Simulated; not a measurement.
**BeI2: a single-point run**

Aim: a sound single-point run of BeI2. The structure is shown as the input types it. The cell is built on a prototype (CdI2 type) and needn't be the phase found in nature.

Computed with an electronic-structure code (density functional or hybrid calculation with the settings of its input, plane waves (as first typed), unless a step's input says otherwise).

2 further runs of the same task are left out: 2 that didn't finish.

## (1) The structure to begin with

The structure is trigonal, space group P-3m1 (No. 164). The conventional cell has a = 3.833 Å, b = 3.833 Å, c = 6.658 Å, α = 90.00°, β = 90.00°, γ = 120.00°. Be (site symmetry -3m) has 6 I at 2.68 Å as nearest neighbours. Around I (site symmetry 3m) lie 3 Be at 2.68 Å.

As a file:

```cif
data_structure
_symmetry_space_group_name_H-M 'P-3m1'
_symmetry_Int_Tables_number 164
_cell_length_a 3.8331
_cell_length_b 3.8331
_cell_length_c 6.6576
_cell_angle_alpha 90.000
_cell_angle_beta 90.000
_cell_angle_gamma 120.000
_cell_volume 84.71
loop_
_atom_site_label
_atom_site_type_symbol
_atom_site_symmetry_multiplicity
_atom_site_Wyckoff_symbol
_atom_site_fract_x
_atom_site_fract_y
_atom_site_fract_z
_atom_site_occupancy
Be1 Be 1 a 0.00000 0.00000 0.00000 1
I1 I 2 d 0.33333 0.66667 0.22758 1
```

## (2) The run

Contents of input.yaml:

```yaml
crystal:
  lattice:
    - [3.833070822, 0.0, 0.0]
    - [-1.916535411, 3.3195367064, 0.0]
    - [0.0, 0.0, 6.6576119053]
  atoms:
    - { symbol: Be, position: [0.0, 0.0, 0.0] }
    - { symbol: I, position: [0.3333333333, 0.6666666667, 0.2275818555] }
    - { symbol: I, position: [0.6666666667, 0.3333333333, 0.7724181445] }
kpoints:
  mp_grid: { grid: [1, 1, 1] }
hamiltonian:
  xc: pbe
scf:
  occupations: { method: fixed }
  n_extra_bands: 4
output:
  forces: true
  stress: true
  eigenvalues: true
```

Run with:

```
dft run input.yaml --threads 4 --pin off --max-ram 3686MiB --backend cpu --events-out ev --progress --plain --runs-dir out
```

**Question.** How will this run end, and is anything wrong with its input?

This run ends as converged. It gives a pressure of 34 GPa, which is large; a structure far from rest gives such values too, whatever the setting.

In the input, kpoints.mp_grid.grid is [1, 1, 1]. One k-point can't sample the Brillouin zone of so small a cell.

To check: set kpoints.mp_grid.grid to [6, 6, 4].

Timing: of two timed runs behind this (inputs of 3 atoms), the shorter took 0.34 s of wall time and the longer 0.81 s, on 4 threads of Arm Neoverse V1. Among them: PBE single point, 0.81 s. The hosts were shared, so the times are rough. The program was a development build.
